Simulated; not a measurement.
# LiP: a short molecular-dynamics run

A trajectory of LiP, a partly substituted structure with 12 atoms that was not relaxed first: 40 steps of 1 fs under a Langevin thermostat at 900 K.

Method: DFT PBE, plane waves, PAW, scalar-relativistic, no spin polarisation.

## Step 1: The starting structure

The cell holds 12 atoms (Li6P6): a = 3.437 Å, b = 7.277 Å, c = 8.612 Å, α = 79.53°, β = 90.50°, γ = 104.89°.

Coordinates:

```
Li P
1.0
    -0.03646    3.43714    0.00800
     7.05166   -1.79479    0.02032
     1.63007   -0.03783   -8.45592
Li P
6 6
Direct
  0.09903 0.14898 0.90570
  0.93346 0.85846 0.09259
  0.62048 0.25339 0.57830
  0.38003 0.74354 0.42559
  0.71618 0.50032 0.70772
  0.27980 0.50775 0.28238
  0.67122 0.30544 0.31351
  0.34242 0.68220 0.70096
  0.68061 0.31252 0.95555
  0.34414 0.67664 0.04948
  0.03046 0.07460 0.66625
  0.96240 0.93243 0.32981
```

## Step 2: Dynamics

input.yaml

```yaml
crystal:
  lattice:
    - [-0.036455, 3.437143, 0.007999]
    - [7.051665, -1.794793, 0.020319]
    - [1.630066, -0.03783, -8.455917]
  atoms:
    - { symbol: Li, position: [0.099035, 0.148976, 0.905699] }
    - { symbol: Li, position: [0.933458, 0.858461, 0.09259] }
    - { symbol: Li, position: [0.620482, 0.253392, 0.578299] }
    - { symbol: Li, position: [0.380026, 0.743541, 0.425587] }
    - { symbol: Li, position: [0.716177, 0.500319, 0.707721] }
    - { symbol: Li, position: [0.279798, 0.507748, 0.282382] }
    - { symbol: P, position: [0.671223, 0.305441, 0.313512] }
    - { symbol: P, position: [0.342419, 0.682202, 0.700958] }
    - { symbol: P, position: [0.680613, 0.312524, 0.955548] }
    - { symbol: P, position: [0.344144, 0.676641, 0.04948] }
    - { symbol: P, position: [0.03046, 0.074601, 0.666251] }
    - { symbol: P, position: [0.962395, 0.932429, 0.32981] }
kpoints:
  mp_grid: { grid: [4, 2, 2] }
magnetization:
  spin_polarized: false
scf:
  occupations: { method: gaussian, width: 0.1 }
hamiltonian:
  pseudopotentials: { kind: paw }
  xc: pbe
basis:
  ecutwfc: 420
md:
  timestep: 1.0
  n_steps: 40
  ensemble: nvt_langevin
  temperature: 900.0
  initial_velocities: maxwell_boltzmann
  seed: 232211
```

On the command line:

```console
$ dft run input.yaml --threads 2 --pin off --max-ram 2560MiB --backend cpu --events-out ev --progress --plain --runs-dir out
```

Before running it: what results should come out? Wanted: temperature, first and last step; temperature, second half; potential energy, second half; mean square displacement, second half.

**Answer**, as computed:

| quantity | value |
| --- | --- |
| length | 40 steps of 1 fs |
| temperature, first and last step | 825 and 4220 K |
| temperature, second half | mean 3587 K, from 2755 to 4261 K |
| potential energy, second half | -455 meV/atom from the start |
| mean square displacement, second half | P 0.265, Li 0.083 Å² |

**Reading.** Against a set 900 K the second half averages 3587 K, going from 2755 to 4220 K over that half; the potential energy of that half lies 455 meV/atom under the start, so the atoms have moved to lower-lying arrangements, and the energy set free heats the cell. The farthest move is 0.86 Å against a mean nearest distance of 2.2 Å: a large displacement, and the run is too short to tell whether atoms leave their places. 40 fs on 12 atoms is far too short and small for converged averages. The k-mesh is coarse for this cell.

Run time: the run behind this (12 atoms in its input) took 38 s of wall time on 2 threads (processor not recorded). The program was a development build.
